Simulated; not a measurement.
Structure optimisation: carbon, omega (AlB2-type)

Method: DFT, r2SCAN, plane waves (500 eV) with PAW, scalar-relativistic. (PAW data from PBE, frozen cores regenerated.)

k-point mesh 11×11×15, Fermi-Dirac smearing 0.1 eV, no spin polarisation. Cell and atoms relax.

Starting structure:

```yaml
crystal:
  lattice:
    - [3.34383, 0.00000, 0.00000]
    - [-1.67191, 2.89584, 0.00000]
    - [0.00000, 0.00000, 2.04977]
  atoms:
    - { symbol: C, position: [0.00000, 0.00000, 0.00000] }
    - { symbol: C, position: [0.33333, 0.66667, 0.50000] }
    - { symbol: C, position: [0.66667, 0.33333, 0.50000] }
```

**Question.** What cell does the relaxation end in?

**Answer.** P6/mmm with a = 5.948 Å, c = 1.276 Å (c/a = 0.215); 13.03 Å³ per atom against 6.62 at the start (97.0 %).

The cell has left the omega (AlB2-type) structure type; it ends in P6/mmm.

**Question.** How much energy does the relaxation gain?

**Answer.** 3496.3 meV per atom.

Cost: the r2SCAN relaxation behind this (3 atoms in its input) took 3.6 min of wall time on one thread of Intel Xeon Platinum 8259CL (Skylake/Cascade Lake). The host was shared, so the time is rough. The program was a development build.
